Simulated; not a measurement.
**BaTiS3, a known structure type with other elements, at an estimated volume**

```yaml
crystal:
  lattice:
    - [-4.53744, 0.00000, 0.00000]
    - [0.00000, -6.46431, 6.48642]
    - [0.00000, 3.23215, 3.24321]
  atoms:
    - { symbol: Ba, position: [0.00000, 0.00000, 0.00000] }
    - { symbol: Ba, position: [0.00000, 0.50000, 0.00000] }
    - { symbol: Ti, position: [0.50000, 0.25715, 0.51430] }
    - { symbol: Ti, position: [0.50000, 0.75715, 0.51430] }
    - { symbol: S, position: [0.00000, 0.24450, 0.48900] }
    - { symbol: S, position: [0.00000, 0.74450, 0.48900] }
    - { symbol: S, position: [0.50000, 0.49611, 0.50443] }
    - { symbol: S, position: [0.50000, 0.99611, 0.50443] }
    - { symbol: S, position: [0.50000, 0.25222, 0.99223] }
    - { symbol: S, position: [0.50000, 0.75221, 0.99223] }
```

Single point with r2SCAN, no spin polarisation. Cutoff 500 eV, PAW datasets, 6×3×6 Γ-centred k mesh, fermi-dirac filling (width 0.1 eV).

(1) What do density and ELF say about some of the short contacts?

(2) Is the cell too large or too small?

(3) Where is the largest force?

(4) Metal or insulator?

(5) Is it stable against the elements?

Origin: a known structure type with other elements, at an estimated volume, so it need not be a known compound. Caveats: atoms or cell far from equilibrium.

Results:

(1) Ti–S at 2.19 Å: least valence density 0.69 e/Å³ and ELF 0.35 there. Ba–S at 3.17 Å: least valence density 0.15 e/Å³ and ELF 0.10 there. Both are smooth PAW fields, read partly inside the augmentation spheres.

(2) The pressure is 19.0 GPa (compression positive), so with the atoms held at these fractions the cell would first expand; the forces are large, so a full relaxation may end otherwise.

(3) The largest is on S7 (and as large on other atoms): 1.20 eV/Å, components (0.00, -1.04, 0.59). It makes 166° with the line to a nearest neighbour, Ti3 at 2.19 Å, pointing away from it.

(4) It is a metal, with about 0.5 states/eV a cell as the mean within 0.25 eV of the Fermi level, mostly S p (73 %) and Ti d (23 %).

(5) -1.71 eV an atom against the elements' usual phases (free molecules for gases, crystals otherwise, with no correction for O₂ or N₂), so it is bound against them; other compounds may still compete. Relaxing would lower it.

The run behind this (10 atoms in its input) took 71 s (wall time) on one thread (processor not recorded). The program was a development build.
